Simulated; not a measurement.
A generator proposed this cell of MgCd3S4.

```yaml
crystal:
  lattice:
    - [4.01766, -5.68183, 0.00000]
    - [4.01766, 5.68183, 0.00000]
    - [0.00000, 0.00000, 4.01766]
  atoms:
    - { symbol: Mg, position: [0.50000, 0.50000, 0.00000] }
    - { symbol: Cd, position: [0.00000, 0.00000, 0.00000] }
    - { symbol: Cd, position: [0.00000, 0.50000, 0.50000] }
    - { symbol: Cd, position: [0.50000, 0.00000, 0.50000] }
    - { symbol: S, position: [0.75000, 0.25000, 0.00000] }
    - { symbol: S, position: [0.75000, 0.75000, 0.50000] }
    - { symbol: S, position: [0.25000, 0.25000, 0.50000] }
    - { symbol: S, position: [0.25000, 0.75000, 0.00000] }
```

Computed with DFT PBE, scalar-relativistic, plane waves, PAW. Plane waves to 420 eV, a k mesh through Γ of 4×4×4 on the computed 8-atom cell and Gaussian smearing (0.10 eV); no spin polarisation.

Energies over the elements count from the elements' standard structures at the same level, with no fitted energy shifts.

Question: Estimate its pressure, forces and energy as it stands.

Answer: The pressure is -6.9 GPa (the mean over three directions, positive in compression), the largest force is 0.32 eV/Å, and the energy is −0.66 eV/atom against the elements. The shortest distance is 2.84 Å.

Question: Is it a good guess?

Answer: A fair one: relaxing gains about 0.08 eV/atom in 9 ionic steps and ends at −0.738 eV/atom on the finer mesh. The symmetry stays Cmmm (No. 65). The volume per atom shrinks by 12.3 %, from 22.9 to 20.1 Å³. The shortest distance goes from 2.84 Å (Cd–S and Mg–S) to 2.67 Å (Mg–S). Conventional cell: a = 7.692 Å, b = 10.871 Å, c = 3.846 Å. Around Mg lie 6 S at 2.67–2.68 Å; around Cd on a site of symmetry mmm lie 6 S at 2.76–2.77 Å; S on a site of symmetry m2m has 1 Mg at 2.68 Å and 5 Cd at 2.72–2.76 Å; 2 more sites not described.

The last run used a 6×6×10 mesh (in the run's order of axes) for its 8-atom cell and Gaussian smearing of 0.01 eV. The reference form of S is held partly by dispersion forces, which this level lacks. The relaxation can't lower the symmetry of the start, and the grade says only how near the guess is to its own end. Symmetry constrained the relaxation, so the result can be a saddle point. Another cell of MgCd3S4 relaxed alike, in P-43m, lies 112 meV/atom lower, so this cell isn't the stable form at this level.

Wall-clock times with 8 atoms in the input, where recorded: PBE single point, 4.7 s; PBE cell relaxation (3 runs), 21 to 78 s each. They ran on one thread of AMD EPYC 9R45 (Zen 5). Launch command: `dft run input.yaml --threads 1 --pin off --max-ram 2560MiB --backend cpu --events-out ev --progress --plain --runs-dir out`. This isn't a like-for-like benchmark. The hosts were shared, so the times are rough. The program was a development build.
